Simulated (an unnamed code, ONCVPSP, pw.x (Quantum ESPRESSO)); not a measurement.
magnesium: does the ONCV potential hold in the solid?

magnesium (Mg), optimised norm-conserving Vanderbilt (ONCV), made with ONCVPSP 4.0.1.1 (patched build) (LDA (Perdew-Wang 92), scalar-relativistic). Core [Ne], reference 3s2. Waves: 3s: rc 2.80 bohr, ncon 4, nbas 8, qcut 2.4 1/bohr, 2 projectors, debl 3.1 Ha; p scattering state at 0.21 Ha: rc 2.45 bohr, ncon 3, nbas 8, qcut 3.4 1/bohr, 2 projectors, debl 1.9 Ha; d scattering state at 0.1 Ha: rc 2.20 bohr, ncon 4, nbas 7, qcut 4.8 1/bohr, 1 projector. Local part: polynomial inside 1.80 bohr (lpopt 5, dvloc0 -1 Ha). Core correction: Teter function, parameters optimised by the program.

In the p channel the program set the typed energies aside and used 0.050, 1.950 Ha.

Crystal test: fcc Mg in pw.x 7.5, no spin, 13³ k-points, Fermi–Dirac smearing 0.01 Ry, cutoffs 50/200 Ry. The reference is all-electron LAPW (unnamed code) with the same functional, mesh and smearing; V0 and B0 come from Birch–Murnaghan fits to the pressures at five volumes. Errors are pseudo minus all-electron; Δ is the rms difference of the E(V) curves that follow from these fits, minima aligned, over ±6 % about the mean V0. Mesh and smearing are coarse, so the numbers serve the comparison and aren't converged zero-temperature values; the lattice is a test structure that the element need not adopt.

```json
{"V (Å³/atom)": "20.779", "P all-electron (GPa)": "2.10", "P pseudo (GPa)": "1.61"}
{"V (Å³/atom)": "21.326", "P all-electron (GPa)": "0.94", "P pseudo (GPa)": "0.49"}
{"V (Å³/atom)": "21.873", "P all-electron (GPa)": "-0.08", "P pseudo (GPa)": "-0.50"}
{"V (Å³/atom)": "22.420", "P all-electron (GPa)": "-0.97", "P pseudo (GPa)": "-1.37"}
{"V (Å³/atom)": "22.967", "P all-electron (GPa)": "-1.77", "P pseudo (GPa)": "-2.13"}
```

All-electron: a0 = 4.436 Å (V0 = 21.83 Å³/atom), B0 = 38.5 GPa.

Pseudopotential: mean pressure error (GPa): -0.42; a0 (Å): 4.420; a0 error (%): -0.37; B0 error (%): +1.2; Δ (meV/atom): 2.0.

Question: At the middle volume, how do free energy and pressure move when the wave cutoff is lowered (ecutrho kept at four times it)?

Answer:

```json
{"cutoff (Ry)": "22", "shift of F (meV/atom)": "+4.1", "shift of P (GPa)": "-0.03"}
{"cutoff (Ry)": "30", "shift of F (meV/atom)": "+3.0", "shift of P (GPa)": "+0.00"}
{"cutoff (Ry)": "40", "shift of F (meV/atom)": "+0.8", "shift of P (GPa)": "-0.04"}
```

The run at the middle volume (84 k-points, 6 iterations) took about 14 s on one core of a shared host (Neoverse-N1, 64 threads, 124 GiB, load 62).
